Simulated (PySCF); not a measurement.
The system is F3C2H, in a box.

```
F C H
1.0
    11.00000    0.00000    0.00000
     0.00000   12.00000    0.00000
     0.00000    0.00000   12.00000
F C H
3 2 1
Direct
  0.42066 0.44277 0.61179
  0.55373 0.39623 0.42286
  0.58170 0.57299 0.39387
  0.46909 0.52254 0.54860
  0.53236 0.49730 0.45858
  0.45351 0.60727 0.57525
```

Base run:

- Program: PySCF 2.14.0
- Functional: PBE50
- Potentials or basis: def2-svp (all-electron)
- k mesh: 1 × 1 × 1
- Occupations: fixed
- Spin: no spin polarisation

Its results: gap between the frontier levels 10.75 eV.

Question: After a change of settings the same cell gave: gap between the frontier levels 8.57 eV. Which change was it?
A. functional from PBE50 to PBE0; dispersion from none to D3(BJ)
B. functional from PBE50 to B97-D; dispersion from none to D3(OP)
C. functional from PBE50 to SCAN0

Answer: C.

Caveats: this is a molecule in a periodic box at the Γ point, so its band gap is the HOMO-LUMO gap; the basis of atomic orbitals isn't converged, which shifts pressures, moduli and gaps.

Runs at the PBE level aren't shown here.

Cost: 4 timed runs behind this (inputs of 6 atoms) needed 21 to 24 s of wall time each, on 2 threads of Intel Xeon at 2.5 GHz (Skylake/Cascade Lake). The hosts were shared with other jobs.
